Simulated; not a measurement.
Theory: DFT PBE, scalar-relativistic, plane waves, PAW. All cells share a 420 eV cutoff and Γ-centred k meshes spaced at most about 0.3 Å⁻¹ (about 0.25 or finer for metals, 2π included). Spin is collinear in cells that carry moments; the others ran without spin or lost their moments.

Each guess is relaxed in cell and atoms at zero pressure, on a coarse mesh first where it starts far from rest and then on a converged one. The steps can't lower the symmetry of the start, but it can rise. Energies are static (0 K, no zero-point motion).

Two unrelaxed guesses for TiSeS3:

A. (collinear spin from parallel moments)

```yaml
crystal:
  lattice:
    - [4.78723, 0.00000, 0.00000]
    - [0.00000, 4.78723, 0.00000]
    - [0.00000, 0.00000, 4.78723]
  atoms:
    - { symbol: Ti, position: [0.50000, 0.50000, 0.50000] }
    - { symbol: Se, position: [0.00000, 0.00000, 0.00000] }
    - { symbol: S, position: [0.00000, 0.50000, 0.50000] }
    - { symbol: S, position: [0.50000, 0.00000, 0.50000] }
    - { symbol: S, position: [0.50000, 0.50000, 0.00000] }
```

B. (collinear spin from parallel moments)

```yaml
crystal:
  lattice:
    - [4.81212, 0.00000, 0.00000]
    - [0.00000, 4.81212, 0.00000]
    - [0.00000, 0.00000, 4.81212]
  atoms:
    - { symbol: Ti, position: [0.00000, 0.00000, 0.00000] }
    - { symbol: Se, position: [0.50000, 0.50000, 0.50000] }
    - { symbol: S, position: [0.00000, 0.50000, 0.50000] }
    - { symbol: S, position: [0.50000, 0.00000, 0.50000] }
    - { symbol: S, position: [0.50000, 0.50000, 0.00000] }
```

**Question.** Do they relax into the same structure? If not, which is lower?

**Answer.** No. A ends lower, by 0.52 eV/atom. A: Pm-3m at 21.9 Å³/atom → Pm-3m (cubic perovskite type) at 20.7 Å³/atom; B: Pm-3m at 22.3 Å³/atom → Pm-3m (cubic perovskite type) at 21.1 Å³/atom. Counting S or Se atoms around Ti (for each partner element, those within 1.25 times its shortest distance or 1.15 times the sum of covalent radii, where it is the nearest in units of that sum or under 1.3; the shortest distance is added where it is long for a bond), the end of A has Ti 6 and the end of B has Ti 12 from 3.3 Å. End of A. Conventional cell: a = 4.695 Å. Ti is surrounded by 6 S at 2.35 Å; around Se lie 12 S at 3.32 Å (long contacts); S is surrounded by 2 Ti at 2.35 Å, 4 Se at 3.32 Å and 8 S at 3.32 Å. End of B. Conventional cell: a = 4.723 Å. Ti is surrounded by 12 S at 3.34 Å; Se has 6 S at 2.36 Å; around S lie 2 Se at 2.36 Å, 4 Ti at 3.34 Å and 8 S at 3.34 Å.

Ends held by symmetry can be saddle points. Another magnetic order may lie lower.
